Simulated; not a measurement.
AlGaP2 as one 8-atom ordering (P-4m2) on the zincblende lattice, relaxed with r2SCAN. Space group P-4m2 (No. 115), tetragonal; a = 3.867 Å, c = 10.918 Å in the conventional setting, 20.41 Å³ an atom. Al has 4 P at 2.37 Å; P has 4 Al at 2.37 Å; P has 2 Ga at 2.37 Å and 2 Al at 2.37 Å; Ga has 4 P at 2.36–2.37 Å; P has 4 Ga at 2.36 Å.

4 runs of the program on this cell differ in the functional (and in the settings that go with it). Levels are in eV from each run's valence top; v1 is the last filled band, c1 the first empty one.

Run A, mean stress +0.4 GPa (compression positive):

| point | v5 | v3 | v1 | c1 | c2 | c3 |
| --- | --- | --- | --- | --- | --- | --- |
| Γ | -1.62 | -0.01 | 0.00 | 2.26 | 2.82 | 3.07 |
| X | -1.15 | -1.02 | -1.01 | 2.99 | 3.02 | 4.38 |
| M | -3.35 | -2.60 | -2.60 | 2.23 | 2.27 | 2.87 |
| Z | -1.12 | -0.76 | -0.47 | 2.37 | 2.69 | 3.35 |
| R | -1.97 | -1.14 | -1.03 | 3.65 | 3.71 | 4.23 |
| A | -3.11 | -3.04 | -2.96 | 3.10 | 3.38 | 3.47 |

Run B, mean stress +0.2 GPa (compression positive):

| point | v5 | v3 | v1 | c1 | c2 | c3 |
| --- | --- | --- | --- | --- | --- | --- |
| Γ | -1.67 | -0.03 | 0.00 | 2.93 | 3.50 | 3.74 |
| X | -1.19 | -1.05 | -1.03 | 3.65 | 3.68 | 5.07 |
| M | -3.42 | -2.65 | -2.65 | 2.89 | 2.94 | 3.54 |
| Z | -1.14 | -0.79 | -0.49 | 3.04 | 3.37 | 4.03 |
| R | -2.01 | -1.17 | -1.06 | 4.33 | 4.39 | 4.91 |
| A | -3.17 | -3.10 | -3.01 | 3.78 | 4.06 | 4.15 |

Run C, mean stress +1.9 GPa (compression positive):

| point | v5 | v3 | v1 | c1 | c2 | c3 |
| --- | --- | --- | --- | --- | --- | --- |
| Γ | -1.48 | 0.00 | 0.00 | 1.59 | 2.05 | 2.20 |
| X | -1.03 | -0.93 | -0.93 | 2.14 | 2.17 | 3.51 |
| M | -3.09 | -2.37 | -2.37 | 1.58 | 1.62 | 2.12 |
| Z | -1.09 | -0.70 | -0.43 | 1.66 | 2.00 | 2.56 |
| R | -1.84 | -1.01 | -0.95 | 2.76 | 2.83 | 3.36 |
| A | -2.84 | -2.80 | -2.71 | 2.40 | 2.66 | 2.76 |

Run D, mean stress 0.0 GPa (compression positive):

| point | v5 | v3 | v1 | c1 | c2 | c3 |
| --- | --- | --- | --- | --- | --- | --- |
| Γ | -1.54 | 0.00 | 0.00 | 1.89 | 2.35 | 2.60 |
| X | -1.08 | -0.97 | -0.97 | 2.55 | 2.59 | 3.91 |
| M | -3.20 | -2.48 | -2.48 | 1.87 | 1.91 | 2.43 |
| Z | -1.05 | -0.73 | -0.44 | 1.96 | 2.29 | 2.88 |
| R | -1.88 | -1.06 | -0.98 | 3.14 | 3.21 | 3.82 |
| A | -2.96 | -2.90 | -2.81 | 2.72 | 2.99 | 3.06 |

**Question.** Match the runs to PBE, r2SCAN, HSE06, PBE0.

**Answer.** A is HSE06, B is PBE0, C is PBE, D is r2SCAN. In order of the gap: PBE 1.58, r2SCAN 1.87, HSE06 2.23, PBE0 2.89 eV.

Note: simulated data, non-magnetic, for a generated structure that need not be the stable one.

The program warns that its thresholds are loose for a hybrid's stress.

The meshes of the hybrids are coarse, so their gaps aren't converged to the digits shown.

Wall time of the runs with 8 atoms in the input: r2SCAN single point, 9.2 s on 2 threads; PBE band structure, 11 s on 2 threads; PBE relaxation, 25 s on 2 threads; r2SCAN relaxation, 31 s on 2 threads; PBE0 single point, 37 s on one NVIDIA H100 GPU, with 2 threads; HSE06 single point, 40 s on one NVIDIA H100 GPU, with 2 threads. They ran on 2 threads of AMD EPYC 7R13 (Zen 3), plus one NVIDIA H100 GPU for 2 of the runs. The times give a sense of scale, and aren't a controlled comparison. The hosts were shared, so the times are rough. The program was a development build.
